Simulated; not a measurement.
**RePb3: from a trial structure to a relaxed crystal**

Theory: DFT PBE, scalar-relativistic, plane waves, PAW. Cutoff 420 eV, Γ-centred k mesh, Gaussian smearing, no spin polarisation in the final step.

The start puts RePb3 on the Li3N structure type (P6/mmm, No. 191), with Re in place of N, Pb in place of Li, at a guessed volume.

```xyz
4
Lattice="4.9653 0.0000 0.0000 -2.4827 4.3001 0.0000 0.0000 0.0000 5.2404" Properties=species:S:1:pos:R:3 pbc="T T T"
Re    0.0000    0.0000    0.0000
Pb    0.0000    0.0000    2.6202
Pb    0.0000    2.8667    0.0000
Pb    2.4827    1.4334    0.0000
```

Cell and atoms relax at zero pressure; the relaxation can't lower the symmetry of the start. After a coarse first stage the cell is made exact in the group found at 0.06 Å.

The zero of energy is the elements' standard structures at the same level; no fitted shifts are applied.

**Question.** Which crystal results?

**Answer.** It keeps P6/mmm (No. 191). The result has the Li3N structure. Conventional cell: a = 5.249 Å, c = 5.356 Å. Around Re lie 2 Pb at 2.68 Å and 6 Pb at 3.03 Å; Pb on Wyckoff site b (1 atom of the primitive cell) is coordinated by 2 Re at 2.68 Å; around Pb on Wyckoff site c (2 atoms of the primitive cell) lie 3 Pb at 3.03 Å and 3 Re at 3.03 Å.

```
Re Pb
1.0
     5.24909    0.00000    0.00000
    -2.62455    4.54585    0.00000
     0.00000    0.00000    5.35615
Re Pb
1 3
Direct
  0.00000 0.00000 0.00000
  0.00000 0.00000 0.50000
  0.33333 0.66667 0.00000
  0.66667 0.33333 0.00000
```

**Question.** What are its volume, energy, density and gap?

**Answer.** The volume per atom is 31.95 Å³, the density is 10.50 g/cm³ and the energy over the elements is 0.82 eV/atom. The gap on the 12×12×10 mesh is 0 eV (a metal).

The final run used a 12×12×10 mesh on its 4-atom cell and 0.10 eV smearing. The k mesh leaves about 4 meV/atom of noise in metals. Spin–orbit coupling is left out. A structure relaxed within its symmetry needn't be a true minimum. The steps took about 3 core-minutes in all.